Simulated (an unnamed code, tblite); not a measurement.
## A script for Te2Pd (GFN2-xTB)

These are simulated results from tblite 0.8.0, not measurements. The cell was built from a prototype and was relaxed with r2SCAN in plane waves (unnamed code). It may be hypothetical. It is a single sheet, repeated along a and b, with vacuum along c. All runs are without spin polarisation.

The sheet's in-plane cell has a = 3.988 Å, b = 3.988 Å (γ = 120.0°), and its outermost atoms lie 2.78 Å apart along the normal. Around Pd lie 6 Te at 2.69 Å; around Te lie 3 Pd at 2.69 Å.

tblite solves periodic systems at the zone centre alone, so the script builds a cluster of 3×3×1 conventional cells (27 atoms), which folds in a coarse mesh of k points.

The script, run.py:

```python
import json
from ase import Atoms
from ase.build import make_supercell
from ase.units import Bohr, GPa, Hartree
from tblite.interface import Calculator

atoms = Atoms(['Pd', 'Te', 'Te'],
              cell=[[3.987589, -0.0, -0.0], [-1.993795, 3.453354, 0.0], [-0.0, 0.0, 30.618455]],
              scaled_positions=[[0.0, 0.0, 0.29394], [0.333333, 0.666667, 0.339366], [0.666667, 0.333333, 0.248515]],
              pbc=True)
cluster = make_supercell(atoms, [[3, 0, 0], [0, 3, 0], [0, 0, 1]])
calc = Calculator('GFN2-xTB', cluster.numbers, cluster.positions / Bohr, lattice=cluster.cell[:] / Bohr, periodic=cluster.pbc)
calc.set('temperature', 0.02 / Hartree)
calc.set('max-iter', 150)
res = calc.singlepoint()
levels = res.get('orbital-energies') * Hartree
nv = round(res.get('orbital-occupations').sum() / 2)
cells = len(cluster) // len(atoms)
out = {'energy_per_cell': res.get('energy') * Hartree / cells, 'homo': levels[nv - 1], 'lumo': levels[nv],
       'stress': (-res.get('virial') * Hartree / cluster.get_volume() / GPa).tolist(), 'charges': res.get('charges')[:len(atoms)].tolist(), 'electrons': 2 * nv / cells}
json.dump(out, open('results.json', 'w'))
for key, value in out.items():
    print(key, value)
```

Command: `python run.py`.

What it printed:

```
------------------------------------------------------------
  cycle        total energy    energy error   density error
------------------------------------------------------------
      1     -96.26209433671  -9.6365894E+01   5.9170148E-01
      2     -95.08736538781   1.1747289E+00   6.0418529E-01
      3     -97.91958263490  -2.8322172E+00   3.3376805E-01
      4     -97.54969347631   3.6988916E-01   2.9931150E-01
      5     -97.81902482564  -2.6933135E-01   1.2255418E-01
      6     -85.72963677321   1.2089388E+01   3.5570395E-01
      7     -97.97523527329  -1.2245599E+01   6.3809953E-02
      8     -98.07834052963  -1.0310526E-01   4.3214100E-02
      9     -98.08132418555  -2.9836559E-03   1.2099552E-02
     10     -98.05677654674   2.4547639E-02   2.3365278E-02
     11     -98.08477838490  -2.8001838E-02   1.4436270E-02
     12     -98.08742249984  -2.6441149E-03   1.0694441E-02
     13     -98.08698061016   4.4188969E-04   8.2269906E-03
     14     -98.08805216177  -1.0715516E-03   2.5783816E-03
     15     -98.08819031568  -1.3815391E-04   1.7005525E-03
     16     -98.08825711002  -6.6794336E-05   9.6033721E-04
     17     -98.08828296087  -2.5850854E-05   7.7040501E-04
     18     -98.08828437684  -1.4159665E-06   7.1872077E-04
     19     -98.08827954810   4.8287387E-06   6.3707315E-04
     20     -98.08828980343  -1.0255324E-05   3.7350837E-04
     21     -98.08829005430  -2.5087688E-07   3.3666916E-04
     22     -98.08829069781  -6.4350536E-07   2.0335910E-04
     23     -98.08829094571  -2.4790094E-07   8.8308063E-05
     24     -98.08829097793  -3.2223738E-08   5.4226559E-05
     25     -98.08829095110   2.6835778E-08   3.7576367E-05
     26     -98.08829101159  -6.0490137E-08   1.7433969E-05
------------------------------------------------------------

energy_per_cell -296.5687056874215
homo -11.91321073156461
lumo -11.453354015079826
stress [[-0.18436791022943952, -4.8906270410241313e-05, 1.7278858502061063e-06], [-4.890627041012871e-05, -0.1844281811894815, -6.35655669877675e-08], [1.7278858501804563e-06, -6.35655669748592e-08, 0.20593905493929088]]
charges [-0.4568358017267362, 0.22841650405856723, 0.2284247330750129]
electrons 22.0
```

The cycle table is in hartree for the whole cluster, and the lines after it are in eV (the energy for one cell). The printed stress is in GPa and positive in compression, and the pressure is its mean diagonal, here averaged over the vacuum too.

GFN2-xTB gives a gap of 0.46 eV. On the same cell, plane-wave PBE (unnamed code, 12×12×1 k points and the special points) gives a gap of 0.20 eV and r2SCAN a gap of 0.33 eV; on shared hosts these took about 20 and 55 core-seconds on the 3-atom cell. Spin-orbit coupling, left out in all these runs, can cut or reorder the gap by tenths of an eV, up to about 1 eV with Pb or Bi. xTB was fitted to molecules, so gaps, charges and pressures of solids can be far off, and the gap also depends on the size of the cluster.

xTB was fitted mostly to molecules, and a small cluster samples few k points, so gaps, pressures and kinks along a curve can be far from a solid's.

Spin-orbit coupling is left out, which matters wherever the heavy atoms make up the band edges.
